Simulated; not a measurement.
A relaxed cell of AlIn5As6 is given with its symmetry left out. The cell was found from a structure generator's guess, not taken from experiment.

These are results of DFT PBE, scalar-relativistic, plane waves, PAW, not measurements. Cutoff 420 eV, Γ-centred mesh, Gaussian smearing, no spin polarisation.

```cif
data_structure
_symmetry_space_group_name_H-M 'P 1'
_symmetry_Int_Tables_number 1
_cell_length_a 4.3088
_cell_length_b 4.3088
_cell_length_c 21.2787
_cell_angle_alpha 90.000
_cell_angle_beta 90.000
_cell_angle_gamma 120.000
_cell_volume 342.13
loop_
_atom_site_label
_atom_site_type_symbol
_atom_site_fract_x
_atom_site_fract_y
_atom_site_fract_z
_atom_site_occupancy
Al1 Al 0.00000 0.00000 0.16679 1
In1 In 0.00000 0.00000 0.49728 1
In2 In 0.00000 0.00000 0.83663 1
In3 In 0.66667 0.33333 0.00647 1
In4 In 0.66667 0.33333 0.32777 1
In5 In 0.66667 0.33333 0.66696 1
As1 As 0.00000 0.00000 0.28384 1
As2 As 0.00000 0.00000 0.62321 1
As3 As 0.00000 0.00000 0.96252 1
As4 As 0.66667 0.33333 0.13302 1
As5 As 0.66667 0.33333 0.45360 1
As6 As 0.66667 0.33333 0.79289 1
```

Formation energies are uncorrected and refer to the elements' standard structures at the same level.

Q: Find its symmetry and describe it.

A: P3m1 (No. 156), with Al and In ordered on wurtzite sites. Conventional cell: a = 4.309 Å, c = 21.279 Å. Around Al lie 4 As at 2.49–2.59 Å; around In on its first site lie 4 As at 2.66–2.68 Å; around In on its second site lie 4 As at 2.66–2.68 Å; around As on its first site lie 1 Al at 2.49 Å and 3 In at 2.66 Å; 8 more sites not described.

Q: What is its formation energy per atom?

A: −0.26 eV/atom. Whether it is stable depends on the other phases of the system, which aren't compared here.

Q: Is it a metal?

A: There is no gap on the 12×12×2 mesh, but valence and conduction bands meet within 0.015 eV, so at this level it has a zero gap rather than a metal's Fermi surface.

The last run used a 12×12×2 mesh (in the run's order of axes) for its 12-atom cell and Gaussian smearing of 0.10 eV. The zero gap may come from the functional, which often closes small gaps. The reference form of As is held partly by dispersion forces, which this level lacks. A structure relaxed within its symmetry needn't be a true minimum.

Wall time of the runs with 12 atoms in the input, where recorded: PBE single point, 6 s; PBE cell relaxation, 99 s. They ran on 4 threads of Arm Neoverse V1. Launch command: `dft run input.yaml --threads 4 --pin off --max-ram 8192MiB --backend cpu --events-out ev --progress --plain --runs-dir out`. This isn't a like-for-like benchmark. The hosts were shared, and the program was a development build.
